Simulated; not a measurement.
The cell is AlBAs2, ordered on the zincblende lattice (I-42d) with 8 atoms a cell; cell and atoms were relaxed with r2SCAN. Space group I-42d (No. 122), tetragonal; conventional cell a = 5.308 Å, c = 10.178 Å, 17.92 Å³ an atom. B has 4 As at 2.12 Å; As has 2 B at 2.12 Å and 2 Al at 2.44 Å; Al has 4 As at 2.44 Å.

```
B As Al
1.0
    -2.65396    2.65396    5.08921
     2.65396   -2.65396    5.08921
     2.65396    2.65396   -5.08921
B As Al
2 4 2
Direct
  0.00000 0.00000 0.00000
  0.75000 0.25000 0.50000
  0.37500 0.32244 0.44744
  0.07244 0.62500 0.94744
  0.87500 0.92756 0.55256
  0.67756 0.12500 0.05256
  0.50000 0.50000 0.00000
  0.25000 0.75000 0.50000
```

The questions ask for values computed with a PAW code on this geometry. All values are calculated for a non-magnetic cell, which may be hypothetical.

Problem. Is there a gap with PBE, and of what kind?

Solution. The PBE gap is direct at Γ: 0.85 eV.

Problem. Estimate the gap with PBE+SOC on 8×8×8.

Solution. The PBE+SOC gap is direct at Γ: 0.76 eV. The gap differs by -0.09 eV from PBE's.

Problem. Estimate the gap with r2SCAN on 8×8×8.

Solution. With r2SCAN the gap is 1.14 eV and direct, at Γ. The gap differs by +0.29 eV from PBE's.

Problem. What does HSE06 give for the gap (4×4×4 mesh)?

Solution. HSE06 gives a direct gap of 1.46 eV at Γ. The gap differs by +0.61 eV from PBE's.

Problem. How does the gap change from PBE to PBE0 (4×4×4)?

Solution. With PBE0 the gap is 2.12 eV and direct, at Γ. The gap differs by +1.27 eV from PBE's.

Problem. How do the levels compare, in gap and in cost?

Solution. r2SCAN covers 47 % of the step from PBE to HSE06, while HSE06 needs about 9 times r2SCAN's cost (on a coarser mesh). Spin-orbit coupling moves the least or the direct gap by up to 0.09 eV, so it is at the margin where a tenth of an eV counts. Among these functionals the gap stays direct.

Only the levels marked +SOC include spin-orbit coupling.

The meshes of the hybrids are coarse, so their gaps aren't converged to the digits shown.

Run times: 7 timed runs behind this (inputs of 8 atoms) took 25 s to 5.1 min of wall time each (median 82 s), on 4 threads of Intel Xeon at 2.5 GHz (Skylake/Cascade Lake). For example: PBE band structure, 25 s; r2SCAN single point, 31 s; PBE relaxation, 55 s; r2SCAN relaxation, 82 s; HSE06 single point, 5 min; PBE0 single point, 5.1 min. Launch command: `dft run input.yaml --threads 4 --pin off --max-ram 6451MiB --backend cpu --events-out ev --progress --plain --runs-dir out`. The times give a sense of scale, and aren't a controlled comparison. The hosts were shared, so the times are rough. The program was a development build.
